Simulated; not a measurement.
# Two states of NiIrO₂

```
CELL_PARAMETERS angstrom
3.55899 0.02409 0.00610
0.02409 3.52730 -0.03153
0.00610 -0.03153 3.56520
ATOMIC_POSITIONS crystal
Ni 0.51680 0.49750 0.51779
Ir 0.99336 0.98900 0.01783
O 0.99255 0.49939 0.01046
O 0.00747 0.98949 0.51763
```

The numbers come from plane-wave PAW DFT: PBE, with U_eff = 1.32 eV on Ni d (all-electron-ortho-atomic projectors), 420 eV, 5×5×5 Γ-centred k points, fermi-dirac occupations (width 0.1 eV). Nothing was relaxed.

State A: no moments (no spin polarisation). State B: Ni1 up (collinear spin).

Which state is lower, and how do they differ?

State B is lower by 52.1 meV an atom at zero smearing; in free energy at this smearing B lies -45.0 meV an atom from A.

```csv
state,free energy (meV/atom),largest moment in a small sphere (μB),net moment (μB/cell),gap on mesh (eV),pressure (GPa),largest force (eV/Å)
A,45.0,0.00,0.00,metal,47.3,2.88
B,0.0,0.87,0.92,metal,51.1,2.95
```

Origin: a cell with a point defect, so it need not be a known compound. Caveats: another magnetic order, which this cell may not hold, can open a gap; the k mesh is coarse if the cell is a metal; atoms or cell far from equilibrium; odd electron count without spin polarisation, so a magnetic state may lie lower.

Timing: of two timed runs behind this (inputs of 4 atoms), the shorter took 57 s of wall time and the longer 96 s, on one thread (processor not recorded). The program was a development build.
